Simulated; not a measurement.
## SbAs: from a first guess to the relaxed zincblende type

First guess:

```xyz
2
Lattice="0.0000 3.1010 3.1010 3.1010 0.0000 3.1010 3.1010 3.1010 0.0000" Properties=species:S:1:pos:R:3 pbc="T T T"
Sb    0.0000    0.0000    0.0000
As    1.5505    1.5505    1.5505
```

Method: DFT, PBE, PAW with the program's default frozen-core files, scalar-relativistic.

Cell and atoms relax within the symmetry of the start on a 10×10×10 k mesh with 0.08 eV Fermi–Dirac smearing.

The start is built from a prototype, known or not as a phase of this compound; the cutoff is 420 eV.

Spin–orbit coupling is left out, though it moves levels of the heavy atoms by tenths of an eV or more.

Question: What is the pressure of the first guess?

Answer: 8.38 GPa.

Question: What does it relax to?

Answer: a = 6.539 Å, b = 6.539 Å, c = 6.539 Å, α = 90.00°, β = 90.00°, γ = 90.00° (conventional cell), 34.95 Å³ per atom:
```cif
data_structure
_symmetry_space_group_name_H-M 'F-43m'
_symmetry_Int_Tables_number 216
_cell_length_a 6.5392
_cell_length_b 6.5392
_cell_length_c 6.5392
_cell_angle_alpha 90.000
_cell_angle_beta 90.000
_cell_angle_gamma 90.000
_cell_volume 279.62
loop_
_atom_site_label
_atom_site_type_symbol
_atom_site_symmetry_multiplicity
_atom_site_Wyckoff_symbol
_atom_site_fract_x
_atom_site_fract_y
_atom_site_fract_z
_atom_site_occupancy
Sb1 Sb 4 a 0.00000 0.00000 0.00000 1
As1 As 4 d 0.25000 0.25000 0.75000 1
```

Question: How much energy does the relaxation release?

Answer: 118 meV/atom.

Time and hardware: the run behind this (2 atoms in its input) took 26 s on one thread (processor not recorded). Launch command: `dft run input.yaml --threads 1 --pin off --max-ram 2048MiB --backend cpu --events-out ev --progress --plain --runs-dir out`. The program was a development build.
